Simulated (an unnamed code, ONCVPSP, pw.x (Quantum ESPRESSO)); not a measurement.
# What a changed setting does to a pw.x run (fcc Ti)

Potential: optimised norm-conserving Vanderbilt (ONCV), ONCVPSP 4.0.1.1 (patched build), LDA (Perdew-Wang 92); core [Ne], reference 3s2 3p6 3d2 4s2; waves: 3s+4s: rc 1.65 bohr, ncon 4, nbas 7, qcut 5.7 1/bohr, 2 projectors; 3p: rc 1.35 bohr, ncon 4, nbas 9, qcut 12.8 1/bohr, 1 projector; 3d: rc 2.50 bohr, ncon 5, nbas 10, qcut 7.6 1/bohr, 2 projectors, debl 1.9 Ha; local part: polynomial inside 0.85 bohr (lpopt 5, dvloc0 3 Ha); core correction: polynomial model core, fcfact 0.6.

The reference run (k-mesh 14³, cutoffs 105/420 Ry, Fermi–Dirac 0.01 Ry, mixing_beta 0.4, conv_thr 1e-9, no spin) gives -0.25 GPa at 16.088 Å³/atom, where all-electron LAPW gives 0.06 GPa. This run, with its own iteration cap, changes ecutwfc (ecutrho with it) to 8, a wrong or extreme entry chosen on purpose.

```
&control
  calculation='scf', prefix='x', pseudo_dir='./', outdir='./tmp', tstress=.true., disk_io='none'
/
&system
  ibrav=0, nat=1, ntyp=1, ecutwfc=8, ecutrho=32, nbnd=14,
  occupations='smearing', smearing='fd', degauss=0.01
/
&electrons
  conv_thr=1e-09, mixing_beta=0.4, electron_maxstep=70
/
ATOMIC_SPECIES
Ti 1.0 Ti.UPF
CELL_PARAMETERS angstrom
  0.00000000 2.00365996 2.00365996
  2.00365996 0.00000000 2.00365996
  2.00365996 2.00365996 0.00000000
ATOMIC_POSITIONS crystal
Ti 0.0000 0.0000 0.0000
K_POINTS automatic
14 14 14 0 0 0
```

```bash
pw.x < Ti.scf.in > Ti.scf.out
```

Problem. How does the run end?

Solution. It converges in 10 iterations; the free energy moves by +139.18 eV/atom and the pressure by -1681.98 GPa. The result is not a property of the crystal.

```
Message from routine setup:
     using ibrav=0 with symmetry is DISCOURAGED, use correct ibrav instead
     lattice parameter (alat)  =       5.3547  a.u.
     unit-cell volume          =     108.5672 (a.u.)^3
     number of electrons       =        12.00
     number of Kohn-Sham states=           14
     kinetic-energy cutoff     =       8.0000  Ry
     charge density cutoff     =      32.0000  Ry
     scf convergence threshold =      1.0E-09
     Exchange-correlation= SLA  PW   NOGX NOGC
     number of k points=   104  Fermi-Dirac smearing, width (Ry)=  0.0100
     iteration #  1     ecut=     8.00 Ry     beta= 0.40
     total energy              =    -119.56310008 Ry
     estimated scf accuracy    <       5.82613784 Ry
     iteration #  2     ecut=     8.00 Ry     beta= 0.40
     total energy              =    -118.71380272 Ry
     estimated scf accuracy    <       1.49368334 Ry
     iteration #  3     ecut=     8.00 Ry     beta= 0.40
     total energy              =    -118.79687928 Ry
     estimated scf accuracy    <       0.02297772 Ry
     iteration #  4     ecut=     8.00 Ry     beta= 0.40
     total energy              =    -118.79738940 Ry
     estimated scf accuracy    <       0.00500974 Ry
     iteration #  5     ecut=     8.00 Ry     beta= 0.40
     total energy              =    -118.79807494 Ry
     estimated scf accuracy    <       0.00010734 Ry
     iteration #  6     ecut=     8.00 Ry     beta= 0.40
     total energy              =    -118.79809541 Ry
     estimated scf accuracy    <       0.00000224 Ry
     iteration #  7     ecut=     8.00 Ry     beta= 0.40
     total energy              =    -118.79809300 Ry
     estimated scf accuracy    <       0.00000360 Ry
     iteration #  8     ecut=     8.00 Ry     beta= 0.40
     total energy              =    -118.79809373 Ry
     estimated scf accuracy    <          3.5E-09 Ry
     iteration #  9     ecut=     8.00 Ry     beta= 0.40
     total energy              =    -118.79809373 Ry
     estimated scf accuracy    <          1.0E-09 Ry
     iteration # 10     ecut=     8.00 Ry     beta= 0.40
     the Fermi energy is    19.5497 ev
!    total energy              =    -118.79809373 Ry
     estimated scf accuracy    <          8.7E-14 Ry
     smearing contrib. (-TS)   =      -0.00352995 Ry
     The total energy is F=E-TS. E is the sum of the following terms:
     one-electron contribution =     -13.68604306 Ry
     hartree contribution      =       9.28648637 Ry
     xc contribution           =     -27.21118883 Ry
     ewald contribution        =     -87.18381826 Ry
     convergence has been achieved in  10 iterations
          total   stress  (Ry/bohr**3)                   (kbar)     P=   -16822.35
     Message from routine punch:
     Nothing written, as per user request (disk_io='none')
```

The run took about 1.9 s on one core of a shared host (Neoverse-N1, 64 threads, 124 GiB, load 55).

The version of Quantum ESPRESSO was 7.5.
